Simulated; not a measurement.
# Structure optimisation: titanium, simple cubic

Theory: DFT, LDA (PW92), plane waves (420 eV) with PAW, scalar-relativistic. (PAW data from PBE, frozen cores regenerated.)

k-point mesh 12×12×12, Fermi-Dirac smearing 0.1 eV, no spin polarisation. Cell and atoms relax.

Starting structure:

```cif
data_structure
_symmetry_space_group_name_H-M 'P 1'
_symmetry_Int_Tables_number 1
_cell_length_a 2.6717
_cell_length_b 2.6717
_cell_length_c 2.6717
_cell_angle_alpha 90.000
_cell_angle_beta 90.000
_cell_angle_gamma 90.000
_cell_volume 19.07
loop_
_atom_site_label
_atom_site_type_symbol
_atom_site_fract_x
_atom_site_fract_y
_atom_site_fract_z
_atom_site_occupancy
Ti1 Ti 0.00000 0.00000 0.00000 1
```

Task: The pressure at the start is -9.5 GPa. By how much does the volume change?

Result: From 19.07 to 16.70 Å³ per atom, -12.4 %. The final cell has a = 2.556 Å.

Task: How much energy does the relaxation gain?

Result: 77.3 meV per atom.

Path of the relaxation (the plane waves are chosen anew near the end, which can shift the energy a little):

| step | E − E(final) (meV/atom) | V (Å³/atom) | P (GPa) | max force (eV/Å) |
| --- | --- | --- | --- | --- |
| 0 | 77.26 | 19.071 | -9.51 | 0.000 |
| 1 | -0.15 | 16.620 | 0.46 | 0.000 |
| 2 | -0.25 | 16.718 | -0.07 | 0.000 |
| 3 | -0.26 | 16.705 | 0.00 | 0.000 |
| 4 | 0.00 | 16.705 | -0.01 | 0.000 |

The run behind this needed 2.6 s of wall time on 2 threads (processor not recorded). The program was a development build.
